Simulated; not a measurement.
The elements of this relaxed trial crystal are hidden behind letters.

```
lattice vectors (Å)
   4.6541    0.0000    0.0000
  -2.3270    4.0306    0.0000
   0.0000    0.0000    2.6799
fractional positions
X 0.0000 0.0000 0.5000
Z 0.6667 0.3333 0.0000
Z 0.3333 0.6667 0.0000
```

All numbers below come from DFT PBE, scalar-relativistic, plane waves, PAW. The final run on the 3-atom cell used 420 eV, a Γ-centred 12×12×18 mesh, 0.10 eV smearing and no spin polarisation.

* Space group: P6/mmm (No. 191)
* Conventional cell: a = 4.654 Å, c = 2.680 Å
* Volume per atom: 16.76 Å³
* Density: 6.38 g/cm³
* Energy over the elements: −0.09 eV/atom
* Gap on the 12×12×18 mesh of the 3-atom cell: 0 eV (a metal)

Energies are uncorrected and count from the elements' standard states at the same level.

Q: X is a d-block element of period 4 and Z is a p-block element of period 4. Which elements are they?

A: X = Ti, Z = Ge, so the formula is TiGe2. Density times volume gives a mean mass of 6.38 × 16.76/1.6605 = 64.4 u per atom, and this set has 64.4 u. Among the elements that the hints allow, noble gases aside, only these give it. Ti is surrounded by 2 Ti at 2.68 Å and 12 Ge at 3.00 Å; Ge has 5 Ge at 2.68–2.69 Å and 6 Ti at 3.00 Å.

A structure relaxed within its symmetry needn't be a true minimum. Another cell of TiGe2 relaxed alike, in P4/mmm, lies 227 meV/atom lower, so this cell isn't the stable form at this level.

Wall-clock times with 3 atoms in the input, where recorded: PBE single point (2 runs), 2.3 to 10 s each; PBE cell relaxation (4 runs), 12 to 66 s each. They ran on one thread of Arm Neoverse V1. The times give a sense of scale, and aren't a controlled comparison. The hosts were shared, so the times are rough. The program was a development build.
